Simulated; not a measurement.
Computed with DFT PBE, scalar-relativistic, plane waves, PAW. Several structures of TiAl2N3 were relaxed, and the powder pattern of one of them was computed from 10° to 70° in 2θ (λ = 1.5406 Å; lines under 1 % are left out).

Cu Kα1 powder pattern (kinematic, no thermal factors).
```csv
2θ (°),relative intensity
11.30,12
22.70,4
32.80,4
34.34,33
34.79,100
40.26,23
48.22,4
57.95,31
58.55,30
63.62,1
69.13,11
69.67,21
69.94,11
```

Problem. Which structure gives it?
A.

```cif
data_structure
_symmetry_space_group_name_H-M 'P-3m1'
_symmetry_Int_Tables_number 164
_cell_length_a 2.9059
_cell_length_b 2.9059
_cell_length_c 7.2662
_cell_angle_alpha 90.000
_cell_angle_beta 90.000
_cell_angle_gamma 120.000
_cell_volume 53.14
loop_
_atom_site_label
_atom_site_type_symbol
_atom_site_symmetry_multiplicity
_atom_site_Wyckoff_symbol
_atom_site_fract_x
_atom_site_fract_y
_atom_site_fract_z
_atom_site_occupancy
Ti1 Ti 1 b 0.00000 0.00000 0.50000 1
Al1 Al 2 d 0.66667 0.33333 0.83784 1
N1 N 2 d 0.33333 0.66667 0.68133 1
N2 N 1 a 0.00000 0.00000 0.00000 1
```

B.

```cif
data_structure
_symmetry_space_group_name_H-M 'P3m1'
_symmetry_Int_Tables_number 156
_cell_length_a 3.1505
_cell_length_b 3.1505
_cell_length_c 7.8271
_cell_angle_alpha 90.000
_cell_angle_beta 90.000
_cell_angle_gamma 120.000
_cell_volume 67.28
loop_
_atom_site_label
_atom_site_type_symbol
_atom_site_symmetry_multiplicity
_atom_site_Wyckoff_symbol
_atom_site_fract_x
_atom_site_fract_y
_atom_site_fract_z
_atom_site_occupancy
Ti1 Ti 1 a 0.00000 0.00000 0.32992 1
Al1 Al 1 b 0.33333 0.66667 0.99695 1
Al2 Al 1 c 0.66667 0.33333 0.67441 1
N1 N 1 a 0.00000 0.00000 0.07053 1
N2 N 1 c 0.66667 0.33333 0.42728 1
N3 N 1 b 0.33333 0.66667 0.75090 1
```

C.

```cif
data_structure
_symmetry_space_group_name_H-M 'P6_3mc'
_symmetry_Int_Tables_number 186
_cell_length_a 3.1642
_cell_length_b 3.1642
_cell_length_c 15.5656
_cell_angle_alpha 90.000
_cell_angle_beta 90.000
_cell_angle_gamma 120.000
_cell_volume 134.96
loop_
_atom_site_label
_atom_site_type_symbol
_atom_site_symmetry_multiplicity
_atom_site_Wyckoff_symbol
_atom_site_fract_x
_atom_site_fract_y
_atom_site_fract_z
_atom_site_occupancy
Ti1 Ti 2 b 0.66667 0.33333 0.83381 1
Al1 Al 2 b 0.66667 0.33333 0.16299 1
Al2 Al 2 b 0.66667 0.33333 0.50291 1
N1 N 2 b 0.66667 0.33333 0.28659 1
N2 N 2 b 0.66667 0.33333 0.62701 1
N3 N 2 b 0.66667 0.33333 0.96669 1
```

D.

```cif
data_structure
_symmetry_space_group_name_H-M 'I4/mmm'
_symmetry_Int_Tables_number 139
_cell_length_a 2.9153
_cell_length_b 2.9153
_cell_length_c 12.6165
_cell_angle_alpha 90.000
_cell_angle_beta 90.000
_cell_angle_gamma 90.000
_cell_volume 107.23
loop_
_atom_site_label
_atom_site_type_symbol
_atom_site_symmetry_multiplicity
_atom_site_Wyckoff_symbol
_atom_site_fract_x
_atom_site_fract_y
_atom_site_fract_z
_atom_site_occupancy
Ti1 Ti 2 a 0.00000 0.00000 0.00000 1
Al1 Al 4 e 0.50000 0.50000 0.16872 1
N1 N 2 b 0.50000 0.50000 0.00000 1
N2 N 4 e 0.50000 0.50000 0.32881 1
```

Solution. B. Its strongest line, at 2θ = 34.79°, has d = λ/(2 sin θ) = 2.576 Å and is the (1 0 1) reflection of the conventional P3m1 cell with a = 3.150 Å, c = 7.827 Å. The others have their strongest lines at 43.7° (A); 37.1° (C); 43.9° (D).

The cells needn't be stable.
